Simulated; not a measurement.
Level of theory: DFT PBE, scalar-relativistic, plane waves, PAW. Settings: cutoff 420 eV, Γ-centred meshes spaced at most about 0.3 Å⁻¹, and about 0.25 Å⁻¹ or finer for metals (2π included), Gaussian smearing. No spin polarisation in the final relaxations.

All energies are static (0 K, no zero-point motion).

Compare these two cells of Mg2ZnTe3, each relaxed at this level.

A.

Space group P-3m1 (No. 164). a = 4.173 Å, b = 4.173 Å, c = 10.291 Å, α = 90.00°, β = 90.00°, γ = 120.00°
| atom | site | symmetry | x | y | z |
| --- | --- | --- | --- | --- | --- |
| Mg | 2d | 3m. | 0.3333 | 0.6667 | 0.6687 |
| Zn | 1a | -3m. | 0.0000 | 0.0000 | 0.0000 |
| Te | 2d | 3m. | 0.6667 | 0.3333 | 0.8412 |
| Te | 1b | -3m. | 0.0000 | 0.0000 | 0.5000 |

B.

Space group I4/mmm (No. 139). a = 4.175 Å, b = 4.175 Å, c = 17.831 Å, α = 90.00°, β = 90.00°, γ = 90.00°
```
atom  site  symmetry       x       y       z
  Mg    4e       4mm  0.5000  0.5000  0.1666
  Zn    2a     4/mmm  0.0000  0.0000  0.0000
  Te    4e       4mm  0.5000  0.5000  0.3355
  Te    2b     4/mmm  0.5000  0.5000  0.0000
```

Task: Which arrangement of the elements on these sites is preferred, and by what margin?

Result: They are level within the accuracy (3 meV/atom apart, with B the lower in these runs). The two share one framework of sites and differ in which element sits where. A has Mg and Zn ordered on rock salt sites, space group P-3m1 (No. 164), 25.9 Å³/atom and no gap on its mesh; B has Mg and Zn ordered on rock salt sites, space group I4/mmm (No. 139), 25.9 Å³/atom and no gap. Counting Te atoms around Mg and Zn (those within 1.25 times the shortest such distance or 1.15 times the sum of covalent radii), A and B both have Mg 6, Zn 6. Both come from invented guesses. A third cell relaxed alike, in P6_3mc, lies 149 meV/atom below the lower of the two.

For metals, differences of a few meV/atom aren't resolved. Spin–orbit coupling, which can matter for Te, is left out. Cells relaxed within their symmetry can be saddle points.

Run times: 3 of the runs behind this (PBE cell relaxation; inputs of 6 to 12 atoms) took 2.4 to 7.7 min of wall time each, on one thread of Intel Xeon Platinum 8259CL (Skylake/Cascade Lake). Launch command: `dft run input.yaml --threads 1 --pin off --max-ram 2560MiB --backend cpu --events-out ev --progress --plain --runs-dir out`. The hosts were shared, so the times are rough. The program was a development build.
